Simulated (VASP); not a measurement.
Here is a VASP 6.6.1 calculation.

Contents of INCAR:

```
SYSTEM = PtBr2
  ALGO = Normal
  EDIFF = 1E-6
  ENCUT = 520
  ISIF = 2
  ISMEAR = 0
  ISPIN = 2
  LASPH = .True.
  LCHARG = .False.
  LDAU = .True.
  LDAUJ = 0 0
  LDAUL = 2 -1
  LDAUPRINT = 1
  LDAUTYPE = 2
  LDAUU = 3 0
  LMAXMIX = 4
  LMIXTAU = .True.
  LORBIT = 11
  LREAL = .False.
  LWAVE = .False.
  MAGMOM = -0.01 0 0
  METAGGA = R2SCAN
  NELM = 100
  PREC = Accurate
  SIGMA = 0.05
```

KPOINTS

```
k-points
0
Gamma
  5 5 4
  0 0 0
```

Contents of POSCAR:

```
PtBr2
1.0
    3.4753837400     -2.1304793700      0.0000000000
    3.4753837400      2.1304793700      0.0000000000
   -0.0034215600      0.0000000000      4.9010198600
Pt Br
1 2
Direct
    0.0000000000      0.0000000000      0.0000000000
    0.6879000000      0.6879000000      0.2889000000
    0.3121000000      0.3121000000      0.7111000000
```

Potentials or basis: VASP PAW PBE potentials, release 64 (Pt, Br).

The run is started by

```console
$ cat potpaw_PBE.64/Pt/POTCAR potpaw_PBE.64/Br/POTCAR > POTCAR
$ mpirun -np 1 vasp_std > vasp.out
```

Task: Predict the largest force.

Result: 1.342 eV/Å.

Task: What does it give for the site moments?

Result: Pt -0.18; Br +0.08 μB.

Task: Predict the pressure.

Result: -2.6 GPa.

Task: Estimate the band gap on the k mesh.

Result: None (metal or under the smearing width).

Eigenvalues of the final occupation matrices:
| site | spin | trace | eigenvalues |
| --- | --- | --- | --- |
| site 1 d | 1 | 4.06 | 0.34 0.92 0.93 0.93 0.95 |
| site 1 d | 2 | 4.22 | 0.59 0.87 0.92 0.92 0.93 |

Caveat: the PAW data sets were made with another functional, which shifts forces and pressure a little. The state reached can hang on the start; a lower one may exist.

The r2SCAN+U single point behind this (3 atoms in its input) took 5 min of wall time on one MPI rank of Intel Xeon 6975P-C (Granite Rapids). The host was shared with other jobs.
